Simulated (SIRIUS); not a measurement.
Runs of SIRIUS 7.10.0 on CaF2. The structure is trigonal, space group P-3m1 (No. 164). The conventional cell has a = 3.609 Å, b = 3.609 Å, c = 5.079 Å, α = 90.00°, β = 90.00°, γ = 120.00°. Ca (site symmetry -3m) is surrounded by 6 F at 2.29 Å. F (site symmetry 3m) has 3 Ca at 2.29 Å as nearest neighbours. The cell was built by a generator and needn't be a form met in nature.

```csv
potentials or basis,cutoff (eV),radial cutoff for the potentials' integrals,pseudo rcut,gap on the mesh (eV),pressure (GPa),largest force (eV/Å)
PseudoDojo 0.4 PBE stringent (scalar relativistic),1152,6.5 bohr,6.5 bohr,6.60,(a),0.02
JTH 2.0 PBE (PAW),611,-,-,6.57,-0.1,0.01
SG15 1.2 PBE (norm-conserving),1152,6.5 bohr,6.5 bohr,6.60,-0.1,0.02
SPMS 1.0 PBE (norm-conserving),1152,6.5 bohr,6.5 bohr,6.60,-0.1,0.01
```

Alike in all rows: task single point; level PBE; no spin polarisation; cell as given; k mesh 5 × 5 × 3; smearing fermi-dirac 0.05 eV.

Question: Estimate the missing entries.

Answer: (a) -0.2.

Caveats: an odd mesh through Γ misses points on the zone boundary, where band edges often lie.

Not every run made on this cell is shown here.

Time and hardware: 4 timed runs behind this (PBE single point; inputs of 3 atoms) took 52 s to 1.7 min of wall time each, on one thread of Arm Neoverse V2. The hosts were shared with other jobs.
